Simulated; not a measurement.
The cell is zincblende NaCl; cell and atoms were relaxed with r2SCAN. Space group F-43m (No. 216), cubic; a = 6.175 Å in the conventional setting, 29.43 Å³ an atom. Around Na lie 4 Cl at 2.67 Å; around Cl lie 4 Na at 2.67 Å.

```
CELL_PARAMETERS angstrom
0.00000 3.08727 3.08727
3.08727 0.00000 3.08727
3.08727 3.08727 0.00000
ATOMIC_POSITIONS crystal
Na 0.00000 0.00000 0.00000
Cl 0.25000 0.25000 0.25000
```

3 runs of a plane-wave code on this cell differ in the functional (and in the settings that go with it). Levels are in eV from each run's valence top; v1 is the last filled band, c1 the first empty one.

Run A, mean stress 0.0 GPa (compression positive):
```
point      v5     v3     v1    c1     c2     c3
    Γ  -21.19   0.00   0.00  5.55  11.97  11.97
    X  -21.20  -0.95  -0.30  7.48   9.77  11.57
    U  -21.19  -0.78  -0.23  8.13   9.84  11.17
    L  -21.19  -1.05  -0.09  8.31   9.48  11.31
```

Run B, mean stress +0.1 GPa (compression positive):
```
point      v5     v3     v1     c1     c2     c3
    Γ  -24.38   0.00   0.00   8.88  15.59  15.59
    X  -24.38  -1.07  -0.35  10.91  13.19  15.12
    U  -24.38  -0.88  -0.27  11.59  13.27  14.72
    L  -24.38  -1.17  -0.11  11.70  13.00  14.90
```

Run C, mean stress -1.3 GPa (compression positive):
```
point      v5     v3     v1    c1     c2     c3
    Γ  -20.60   0.00   0.00  4.54  10.87  10.87
    X  -20.60  -1.02  -0.32  6.65   8.72  10.26
    U  -20.60  -0.84  -0.24  7.30   8.78   9.91
    L  -20.60  -1.12  -0.10  7.21   8.54  10.32
```

Task: Match the runs to LDA, r2SCAN, DDH-PBE0.

Result: A is r2SCAN, B is DDH-PBE0, C is LDA. In order of the gap: LDA 4.54, r2SCAN 5.55, DDH-PBE0 8.88 eV.

No spin polarisation. The prototype was imposed, so other structures may be more stable.

The program warns that its thresholds are loose for a hybrid's stress.

The meshes of the hybrids are coarse, so their gaps aren't converged to the digits shown.

Run times: 7 timed runs behind this (inputs of 2 atoms) needed 1.4 to 47 s of wall time each (median 4.8 s), on 2 threads of Arm Neoverse V1. Of these: LDA single point, 1.4 s; PBE band structure, 1.9 s; r2SCAN single point, 3.9 s; r2SCAN relaxation, 7.1 s; PBE relaxation, 7.6 s. Launch command: `dft run input.yaml --threads 2 --pin off --max-ram 2211MiB --backend cpu --events-out ev --progress --plain --runs-dir out`. The times give a sense of scale, and aren't a controlled comparison. The hosts were shared with other jobs. The program was a development build.
